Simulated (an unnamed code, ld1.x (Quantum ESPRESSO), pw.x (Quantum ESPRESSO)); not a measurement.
**From atom to crystal: TM potential for K (Z = 19)**

K, norm-conserving Troullier–Martins (Kleinman–Bylander form), made with ld1.x (Quantum ESPRESSO) 7.5 (PBEsol, scalar-relativistic). Core [Ar], reference 4s1 4p0. Waves: 4p (bound, empty): rc 4.10 bohr; 3d channel at -0.05 Ry: rc 4.25 bohr; 4s (bound): rc 3.60 bohr. Local part: the s channel. Core correction: Bessel-smoothed model core, default radius (core density twice the valence density).

Crystal test: diamond K in pw.x 7.5, no spin, 8³ k-points, Fermi–Dirac smearing 0.01 Ry, cutoffs 50/200 Ry. The reference is all-electron LAPW (unnamed code) with the same functional, mesh and smearing; V0 and B0 come from Birch–Murnaghan fits to the pressures at five volumes. Errors are pseudo minus all-electron; Δ is the rms difference of the E(V) curves that follow from these fits, minima aligned, over ±6 % about the mean V0. Mesh and smearing are coarse, so the numbers serve the comparison and aren't converged zero-temperature values; the lattice is a test structure that the element need not adopt.

```json
{"V (Å³/atom)": "100.295", "P all-electron (GPa)": "0.07", "P pseudo (GPa)": "0.06"}
{"V (Å³/atom)": "102.935", "P all-electron (GPa)": "0.03", "P pseudo (GPa)": "0.02"}
{"V (Å³/atom)": "105.574", "P all-electron (GPa)": "-0.00", "P pseudo (GPa)": "-0.01"}
{"V (Å³/atom)": "108.213", "P all-electron (GPa)": "-0.03", "P pseudo (GPa)": "-0.04"}
{"V (Å³/atom)": "110.853", "P all-electron (GPa)": "-0.06", "P pseudo (GPa)": "-0.07"}
```

All-electron: a0 = 9.444 Å (V0 = 105.30 Å³/atom), B0 = 1.3 GPa.

Pseudopotential: mean pressure error (GPa): -0.01; a0 (Å): 9.430; a0 error (%): -0.15; B0 error (%): -2.0; Δ (meV/atom): 0.1. The largest radius (4.25 bohr) exceeds half the bond length (3.87 bohr), so the spheres overlap, which is one possible source of error among others.

Question: At the middle volume, how do free energy and pressure move when the wave cutoff is lowered (ecutrho kept at four times it)?

Answer:

```json
{"cutoff (Ry)": "22", "shift of F (meV/atom)": "+0.0", "shift of P (GPa)": "+0.00"}
{"cutoff (Ry)": "30", "shift of F (meV/atom)": "+0.0", "shift of P (GPa)": "+0.00"}
{"cutoff (Ry)": "40", "shift of F (meV/atom)": "+0.0", "shift of P (GPa)": "+0.00"}
```

Input at the middle volume:

```
&control
  calculation='scf', prefix='x', pseudo_dir='./', outdir='./tmp', tstress=.true., disk_io='low'
/
&system
  ibrav=0, nat=2, ntyp=1, ecutwfc=50, ecutrho=200, nbnd=8,
  occupations='smearing', smearing='fd', degauss=0.01
/
&electrons
  conv_thr=1e-09, mixing_beta=0.4, electron_maxstep=70
/
ATOMIC_SPECIES
K 1.0 K.UPF
CELL_PARAMETERS angstrom
  0.00000000 4.72627505 4.72627505
  4.72627505 0.00000000 4.72627505
  4.72627505 4.72627505 0.00000000
ATOMIC_POSITIONS crystal
K 0.0000 0.0000 0.0000
K 0.2500 0.2500 0.2500
K_POINTS automatic
8 8 8 0 0 0
```

```bash
pw.x < K.scf.in > K.scf.out
```

Lines of the output:

```
Message from routine setup:
     using ibrav=0 with symmetry is DISCOURAGED, use correct ibrav instead
     lattice parameter (alat)  =      12.6309  a.u.
     unit-cell volume          =    1424.8973 (a.u.)^3
     number of electrons       =         2.00
     number of Kohn-Sham states=            8
     kinetic-energy cutoff     =      50.0000  Ry
     charge density cutoff     =     200.0000  Ry
     scf convergence threshold =      1.0E-09
     Exchange-correlation= PBESOL
     number of k points=    29  Fermi-Dirac smearing, width (Ry)=  0.0100
     iteration #  1     ecut=    50.00 Ry     beta= 0.40
     c_bands:  1 eigenvalues not converged
     c_bands:  1 eigenvalues not converged
     total energy              =      -5.13072935 Ry
     estimated scf accuracy    <       0.00109534 Ry
     iteration #  2     ecut=    50.00 Ry     beta= 0.40
     total energy              =      -5.13067781 Ry
     estimated scf accuracy    <       0.00032941 Ry
     iteration #  3     ecut=    50.00 Ry     beta= 0.40
     total energy              =      -5.13071727 Ry
     estimated scf accuracy    <       0.00000148 Ry
     iteration #  4     ecut=    50.00 Ry     beta= 0.40
     c_bands:  1 eigenvalues not converged
     total energy              =      -5.13072960 Ry
     estimated scf accuracy    <       0.00000040 Ry
     iteration #  5     ecut=    50.00 Ry     beta= 0.40
     total energy              =      -5.13072963 Ry
     estimated scf accuracy    <       0.00000009 Ry
     iteration #  6     ecut=    50.00 Ry     beta= 0.40
     total energy              =      -5.13072964 Ry
     estimated scf accuracy    <       0.00000002 Ry
     iteration #  7     ecut=    50.00 Ry     beta= 0.40
     the Fermi energy is    -0.9295 ev
!    total energy              =      -5.13072965 Ry
     estimated scf accuracy    <          4.1E-10 Ry
     smearing contrib. (-TS)   =      -0.00738973 Ry
     The total energy is F=E-TS. E is the sum of the following terms:
     one-electron contribution =       0.41949346 Ry
     hartree contribution      =       0.00574964 Ry
     xc contribution           =      -4.94545037 Ry
     ewald contribution        =      -0.60313265 Ry
     convergence has been achieved in   7 iterations
          total   stress  (Ry/bohr**3)                   (kbar)     P=       -0.09
```

The run at the middle volume (29 k-points, 7 iterations) took about 27 s on one core of a shared host (Neoverse-V2, 96 threads, 742 GiB, load 84).
